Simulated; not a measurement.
Li3BN2: from a trial structure to a relaxed crystal

All numbers below come from an electronic-structure code, DFT PBE, scalar-relativistic, plane waves, PAW. Cutoff 420 eV, Γ-centred k mesh, Gaussian smearing, no spin polarisation in the final step.

Li3BN2 was placed on the sites of a reported Li3LaBi2 cell (P-3m1, No. 164), with B in place of La, N in place of Bi, at a guessed volume.

```xyz
6
Lattice="3.4893 0.0000 0.0000 -1.7447 3.0218 0.0000 0.0000 0.0000 5.5989" Properties=species:S:1:pos:R:3 pbc="T T T"
Li    0.0000    2.0146    3.6169
Li    1.7447    1.0073    1.9820
Li    0.0000    0.0000    2.7994
B     0.0000    0.0000    0.0000
N     0.0000    2.0146    1.4319
N     1.7447    1.0073    4.1670
```

Cell and atoms relax at zero pressure; the relaxation can't lower the symmetry of the start. After a coarse first stage the cell is made exact in the group found at 0.06 Å.

The zero of energy is the elements' standard structures at the same level (N₂ as a molecule); no fitted shifts are applied.

Task: What does it relax into?

Result: It keeps P-3m1 (No. 164), but not the shape of the type it started on. Conventional cell: a = 3.105 Å, c = 5.194 Å. Around Li on Wyckoff site d (2 atoms of the primitive cell) lie 3 N at 1.79 Å, 3 B at 2.10 Å, 1 N at 2.11 Å and 3 Li at 2.33 Å; Li on Wyckoff site b (1 atom of the primitive cell) is coordinated by 6 Li at 2.33 Å, 6 N at 2.39 Å and 2 B at 2.60 Å (next Li at 3.11 Å); around B lie 6 N at 2.06 Å and 6 Li at 2.10 Å; N has 3 Li at 1.79 Å and 3 B at 2.06 Å (next Li at 2.11 Å).

Space group P-3m1 (No. 164). a = 3.105 Å, b = 3.105 Å, c = 5.194 Å, α = 90.00°, β = 90.00°, γ = 120.00°
```
atom site symmetry x y z
  Li    2d       3m.  0.3333  0.6667  0.7879
  Li    1b      -3m.  0.0000  0.0000  0.5000
   B    1a      -3m.  0.0000  0.0000  0.0000
   N    2d       3m.  0.3333  0.6667  0.1949
```

Task: What are its volume, energy, density and gap?

Result: The volume per atom is 7.23 Å³. The density is 2.28 g/cm³, the energy over the elements is 0.271 eV/atom and the gap on the 12×12×6 mesh is 1.75 eV.

The final run used a 12×12×6 mesh on its 6-atom cell and 0.02 eV smearing. A structure relaxed within its symmetry needn't be a true minimum. The steps took about 14 core-seconds in all.

Cost: 3 runs of about 0.24 core-minutes in all, on Intel Xeon 6975P-C (Granite Rapids) (shared hosts).